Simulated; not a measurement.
An ordered 8-atom cell of InGa3N4 on the zincblende lattice (Amm2) at its r2SCAN geometry, run at 2 levels of theory. (Calculated; spin-unpolarised; the phase may be known or hypothetical.)

The r2SCAN input:
```yaml
crystal:
  lattice:
    - [3.2633381536, 0.0, 0.0]
    - [0.0, 3.2740311407, 4.6393924372]
    - [0.0, -3.2740311407, 4.6393924372]
  atoms:
    - { symbol: Ga, position: [0.0, -0.0011047713, -0.0011047713] }
    - { symbol: Ga, position: [0.5, -0.0016469599, 0.5021251616] }
    - { symbol: Ga, position: [0.5, 0.5021251616, -0.0016469599] }
    - { symbol: In, position: [0.0, 0.4992404559, 0.4992404559] }
    - { symbol: "N", position: [0.5, 0.1253119085, 0.1253119085] }
    - { symbol: "N", position: [0.0, 0.1035572816, 0.6321446908] }
    - { symbol: "N", position: [0.0, 0.6321446908, 0.1035572816] }
    - { symbol: "N", position: [0.5, 0.6403722328, 0.6403722328] }
kpoints:
  mp_grid: { grid: [8, 6, 6] }
  band_path:
    path:
      - [0.0, 0.0, 0.0]
      - [0.0, 0.5, 0.5]
      - [0.0, 0.6254959726, 0.3745040274]
      - [0.0, 0.3745040274, -0.3745040274]
      - [0.5, 0.0, 0.0]
      - [0.5, 0.3745040274, -0.3745040274]
      - [0.5, 0.6254959726, 0.3745040274]
      - [0.5, 0.5, 0.5]
      - [0.0, 0.5, 0.0]
    npoints: 1
hamiltonian:
  xc: r2scan
scf:
  occupations: { method: fixed }
  n_extra_bands: 6
output:
  forces: true
  stress: true
  eigenvalues: true
```

Main results, then, where recorded, the levels near the gap in eV from the Fermi energy (columns number the bands from 0), one row a point of the path (Γ, Y, C₀, Σ₀, Z, A₀, E₀, T, S):
```
Crystal: 8 atoms, lattice volume = 99.137 Å³
Symmetry: 4 space group operations
Space group: Amm2 (ITA 38)
```
```
Basis set: ecut = 500 eV, 2501 PW (Γ)
k-points: 65 of 288 (time reversal used)
SCF 1 converged in 8 iterations: F = -18525.450199 eV  dr2 = 2.83e-8
Free energy (F): -18525.450199 eV
Fermi energy:    9.576230 eV
--- Forces (eV/Å), atoms counted from 1 ---
  atom   1  Ga      0.00000      0.00000      0.00176
  atom   2  Ga      0.00000      0.00019    -0.00024
  atom   3  Ga      0.00000    -0.00019    -0.00024
  atom   4  In      0.00000      0.00000    -0.00381
  atom   5  N       0.00000      0.00000    -0.00169
  atom   6  N       0.00000      0.00102      0.00077
  atom   7  N       0.00000    -0.00102      0.00077
  atom   8  N       0.00000      0.00000      0.00268
--- Stress (GPa, compression-positive) ---
        0.017273       0.000000       0.000000
        0.000000      -0.008792       0.000000
        0.000000       0.000000       0.000611
  P = ⅓ Tr σ = 0.0030 GPa (0.030 kbar)
```
```tsv
band_31	band_32	band_33	band_34	band_35	band_36	band_37	band_38
-1.159	-0.928	-0.188	-0.132	0.000	1.168	3.507	4.335
-1.829	-1.532	-1.392	-1.303	-0.686	4.053	4.346	6.152
-1.758	-1.732	-1.389	-1.317	-0.474	4.163	4.645	5.099
-1.758	-1.732	-1.389	-1.317	-0.474	4.163	4.645	5.099
-3.656	-3.266	-3.155	-1.385	-0.926	5.700	6.104	6.299
-2.688	-2.075	-1.500	-1.269	-1.145	3.749	3.992	5.045
-2.688	-2.075	-1.500	-1.269	-1.145	3.749	3.992	5.045
-2.687	-1.377	-1.096	-0.979	-0.833	3.326	3.532	4.328
-1.972	-0.863	-0.844	-0.484	-0.318	3.503	3.755	5.295
```

r2SCAN gives a direct gap of 1.17 eV at Γ.

Problem. In the first input these blocks are replaced (the band path and keys that only write files left aside):
```yaml
kpoints:
  mp_grid: { grid: [4, 4, 4] }
hamiltonian:
  xc: pbe0
```
What comes out?

Solution.
```
Basis set: ecut = 420 eV, 1951 PW (Γ)
k-points: 21 of 64 (time reversal used)
SCF 1 stopped early in 4 iterations: F = -18484.818229 eV  dr2 = 2.05e-5
SCF 2 stopped early in 7 iterations: F = -18489.756957 eV  dr2 = 7.70e-6
hybrid outer 1: dexx = +4.877e-2 eV, tail = 1.26e-4 eV
SCF 3 converged in 6 iterations: F = -18489.755905 eV  dr2 = 6.88e-10
hybrid outer 2: dexx = +2.389e-6 eV, tail = 5.69e-8 eV, Δε = 2.76e-3 eV, ΔF = 5.00e-3 eV/Å
Free energy (F): -18489.755905 eV
Fermi energy:    8.653583 eV
--- Forces (eV/Å), atoms counted from 1 ---
  atom   1  Ga      0.00000      0.00000    -0.00308
  atom   2  Ga      0.00000    -0.00415    -0.00212
  atom   3  Ga      0.00000      0.00415    -0.00212
  atom   4  In      0.00000      0.00000      0.02417
  atom   5  N       0.00000      0.00000      0.00126
  atom   6  N       0.00000      0.10529      0.07201
  atom   7  N       0.00000    -0.10529      0.07201
  atom   8  N       0.00000      0.00000    -0.16211
--- Stress (GPa, compression-positive) ---
       -0.404540       0.000000       0.000000
        0.000000      -0.747529       0.000000
        0.000000       0.000000      -0.921975
  P = ⅓ Tr σ = -0.6913 GPa (-6.913 kbar)
```
```tsv
band_31	band_32	band_33	band_34	band_35	band_36	band_37	band_38
-1.185	-0.967	-0.154	-0.097	0.000	2.646	4.922	5.924
-1.904	-1.593	-1.451	-1.365	-0.753	5.633	5.911	7.904
-1.838	-1.801	-1.458	-1.382	-0.514	5.780	6.254	6.767
-1.838	-1.801	-1.458	-1.382	-0.514	5.780	6.254	6.767
-3.863	-3.457	-3.348	-1.426	-0.966	7.311	7.829	7.857
-2.815	-2.147	-1.576	-1.315	-1.196	5.172	5.418	6.640
-2.815	-2.147	-1.576	-1.315	-1.196	5.172	5.418	6.640
-2.812	-1.413	-1.132	-1.020	-0.866	4.729	4.928	5.893
-2.075	-0.867	-0.865	-0.492	-0.351	5.102	5.352	6.850
```
The PBE0 gap is direct at Γ: 2.65 eV. The mean pressure at these positions is -0.7 GPa, compression counted positive. (The program warns that its thresholds are loose for a hybrid's stress.)

Small level splittings and stresses of the hybrids carry the error of their coarser meshes.

Totals of different functionals can't be compared.

The runs are scalar-relativistic, without spin-orbit coupling.

Wall-clock times with 8 atoms in the input: PBE band structure, 13 s; r2SCAN single point, 17 s; r2SCAN relaxation, 34 s; PBE relaxation, 71 s; PBE0 single point, 1.9 min. They ran on 4 threads of Arm Neoverse V2. Launch command: `dft run input.yaml --threads 4 --pin off --max-ram 6451MiB --backend cpu --events-out ev --progress --plain --runs-dir out`. The times give a sense of scale, and aren't a controlled comparison. The hosts were shared, so the times are rough. The program was a development build.
